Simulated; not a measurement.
Method: DFT PBE, scalar-relativistic, plane waves, PAW. Settings: cutoff 420 eV, Γ-centred meshes spaced at most about 0.3 Å⁻¹, and about 0.25 Å⁻¹ or finer for metals (2π included), Gaussian smearing. No spin polarisation.

All energies are static (0 K, no zero-point motion).

Two forms of YRu2Rh4 were relaxed alike.

A.

```
Y Ru Rh
1.0
    -3.31230    3.31230    2.54735
     3.31230   -3.31230    2.54735
     3.31230    3.31230   -2.54735
Y Ru Rh
1 2 4
Direct
  0.00000 0.00000 0.00000
  0.75000 0.25000 0.50000
  0.25000 0.75000 0.50000
  0.30107 0.30107 0.60214
  0.69893 0.69893 0.39786
  0.30107 0.69893 0.00000
  0.69893 0.30107 0.00000
```

B.

```
Y Ru Rh
1.0
     2.79385    0.00000    0.00000
    -1.39693    2.41955    0.00000
     0.00000    0.00000   15.82827
Y Ru Rh
1 2 4
Direct
  0.00000 0.00000 0.50000
  0.00000 0.00000 0.20408
  0.00000 0.00000 0.79592
  0.66667 0.33333 0.33831
  0.33333 0.66667 0.66169
  0.33333 0.66667 0.92798
  0.66667 0.33333 0.07202
```

Question: Which is lower in energy, and by how much?

Answer: A is lower, by 0.35 eV/atom. A has space group I4/mmm (No. 139), 16.0 Å³/atom and no gap on its mesh; B has space group P-3m1 (No. 164), 15.3 Å³/atom and no gap. Counting all near atoms (those within 1.25 times the shortest distance at each site; a plus sign parts nearer from farther groups), A has Y 4+8, Ru 10, Rh 9+2 and B has Y 12, Ru 12, Rh 12. The lower one is the more open, so pressure narrows the difference. In A, Y is surrounded by 4 Rh at 2.82 Å, 8 Rh at 3.16 Å and 8 Ru at 3.55 Å; Ru has 2 Ru at 2.55 Å, 8 Rh at 2.71 Å and 4 Y at 3.55 Å; around Rh lie 4 Rh at 2.64–2.72 Å, 4 Ru at 2.71 Å, 1 Y at 2.82 Å and 2 Y at 3.16 Å. In B, Y is surrounded by 6 Y at 2.79 Å and 6 Rh at 3.03 Å; around Ru lie 6 Rh at 2.64–2.67 Å and 6 Ru at 2.79 Å; Rh on its first site has 3 Ru at 2.67 Å, 6 Rh at 2.79 Å and 3 Y at 3.03 Å; 1 more site not described. Both come from invented guesses.

Cells relaxed within their symmetry can be saddle points.
